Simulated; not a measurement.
This trial cell of Sn3C2 was written down by chemical analogy (P-3m1, No. 164). Its size is a guess.

```xyz
15
Lattice="4.2700 0.0000 0.0000 -2.1350 3.6979 0.0000 0.0000 0.0000 21.1000" Properties=species:S:1:pos:R:3 pbc="T T T"
Sn    0.0000    0.0000    5.3277
Sn    2.1350    1.2326    3.5870
Sn    0.0000    2.4653    7.0685
Sn    0.0000    0.0000   10.5500
Sn    0.0000    2.4653   12.2908
Sn    2.1350    1.2326    8.8093
Sn    0.0000    0.0000   15.7723
Sn    0.0000    2.4653   17.5130
Sn    2.1350    1.2326   14.0315
C     2.8468    0.0000    0.0000
C     1.4234    2.4654    0.0000
C    -1.4234    2.4654    0.0000
C     0.7116    1.2325    0.0000
C    -0.7116    1.2325    0.0000
C     1.4232    0.0000    0.0000
```

Level of theory: DFT PBE, scalar-relativistic, plane waves, PAW. Cutoff 420 eV, Gaussian smearing, Γ-centred meshes. Cell and atoms relax first on a coarse mesh, the cell is then made exact in the group found at 0.06 to 0.08 Å, and last on a converged mesh; the steps can't lower the symmetry of their start. No spin polarisation.

A guess keeps its type if space group and coordination stay and the shape of the cell changes little (axis ratios within about 15 %, angles within 6°); the volume may change.

Question: Does this structure survive the relaxation?

Answer: It keeps its type. The symmetry stays P-3m1 (No. 164). The volume per atom grows by 11.1 %, from 22.2 to 24.7 Å³. The shortest distance stays 1.42 Å (C–C). The ratio c/a of the conventional cell changes by a factor of 1.12. Counting neighbours within 15 % of an atom's shortest distance, the start has C 3, Sn 3/6 and the end C 3, Sn 3/6.

The zero of energy is the elements' standard structures at the same level; no fitted shifts are applied. The references include grey tin.

Question: At what energy does it end?

Answer: +0.12 eV/atom. A positive value: parting into the elements would lower its energy.

The last run used a 12×12×2 mesh (in the run's order of axes) for its 15-atom cell and Gaussian smearing of 0.10 eV. No dispersion correction is applied, so the spacing and binding between layers, chains or molecules are poorly described. The reference form of C is held partly by dispersion forces, which this level lacks. A later test with randomly moved atoms came back to the same energy, though modes that don't fit the test's cell weren't probed.

In counts of neighbours, a slash parts the counts of unlike sites.

Time and hardware: of two of the runs behind this (PBE cell relaxation; inputs of 15 atoms), the shorter needed 36 s of wall time and the longer 11 min, on one thread of Arm Neoverse V2. Launch command: `dft run input.yaml --threads 1 --pin off --max-ram 2560MiB --backend cpu --events-out ev --progress --plain --runs-dir out`. The hosts were shared, and the program was a development build.
